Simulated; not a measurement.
System: NaMnS2, 4 atoms in the cell.

```
Mn Na S
1.0
     1.92724   -1.18559    6.30004
     0.03462    2.13439    6.24902
    -1.90290   -1.21151    6.28834
Mn Na S
1 1 2
Direct
  0.29861 0.68687 0.32815
  0.82031 0.15728 0.80905
  0.58162 0.93320 0.58643
  0.03939 0.36855 0.08703
```

Computed with PBE+U, plane waves, PAW datasets (generated soft set 1).

Cutoff 420 eV; k-mesh 3×3×3 Γ-centred; Fermi–Dirac smearing of 0.15 eV; starting moments Mn1 4 μB; U(eff) = 4 eV on Mn d (Dudarev, default projectors).

As given, the pressure is 0.76 GPa.

```tsv
atom	Fx (eV/Å)	Fy (eV/Å)	Fz (eV/Å)	moment (μB)
Mn1	0.034	-0.905	-0.882	4.05
Na2	-0.101	-0.029	0.261	0.00
S3	-0.022	0.113	-0.266	-0.24
S4	0.090	0.821	0.887	-0.14
```
Site moments are counted near each atom and needn't add up to the net moment.

Problem. The cell is scaled to 98 % of its volume at fixed fractional coordinates. What happens?

Solution. The pressure goes up by 1.12 GPa to 1.88 GPa, a clamped-ion bulk modulus of about 55 GPa at this volume, and the free energy changes by +3.3 meV/atom.

```
atom  Fx (eV/Å)  Fy (eV/Å)  Fz (eV/Å)  moment (μB)
 Mn1      0.035     -0.968     -0.925         4.02
 Na2     -0.110     -0.033      0.279         0.01
  S3     -0.029      0.118     -0.339        -0.23
  S4      0.104      0.884      0.986        -0.13
```
Site moments are counted near each atom and needn't add up to the net moment.

The stress includes the program's correction for the finite plane-wave basis.

The k-mesh is coarse, so these values belong to this mesh and can lie far from the converged ones. The cell is a model and need not be the structure known for this compound. With open shells the self-consistent state may not be the lowest one.
